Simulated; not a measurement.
## Two states of GdSi

```xyz
8
Lattice="8.1022 0.0000 0.0000 0.0000 3.8578 0.0000 0.0000 0.0000 5.8205" Properties=species:S:1:pos:R:3 pbc="T T T"
Gd    1.4592    0.9644    0.6612
Gd    2.5919    2.8933    3.5714
Gd    5.5103    0.9644    2.2490
Gd    6.6430    2.8933    5.1593
Si    0.2455    0.9644    3.5429
Si    3.8056    2.8933    0.6327
Si    4.2966    0.9644    5.1878
Si    7.8567    2.8933    2.2775
```

Single point with PBE, with U_eff = 5.19 eV on Gd f (all-electron-ortho-atomic projectors). Cutoff 420 eV, PAW datasets, 3×6×4 Γ-centred k mesh, fermi-dirac filling (width 0.0342 eV).

State A: Gd1 up, Gd2 down, Gd3 up, Gd4 down (collinear spin). State B: Gd1 up, Gd2 up, Gd3 up, Gd4 up (collinear spin).

**Question.** Compare the two self-consistent states.

**Answer.** State B is lower by 17.6 meV an atom at zero smearing.

| state | free energy (meV/atom) | largest moment in a small sphere (μB) | net moment (μB/cell) | gap on mesh (eV) | pressure (GPa) | largest force (eV/Å) |
| --- | --- | --- | --- | --- | --- | --- |
| A | 17.3 | 7.11 | 0.00 | metal | -0.3 | 1.23 |
| B | 0.0 | 7.18 | 29.76 | metal | -0.4 | 1.18 |

Origin: a known structure type with other elements, at an estimated volume, so it need not be a known compound.

Of two timed runs behind this (inputs of 8 atoms), the shorter took 3.9 min of wall time and the longer 4.3 min, on one thread (processor not recorded). Launch command: `dft run input.yaml --threads 1 --pin off --max-ram 2560MiB --backend cpu --events-out ev --progress --plain --runs-dir out`. The program was a development build.
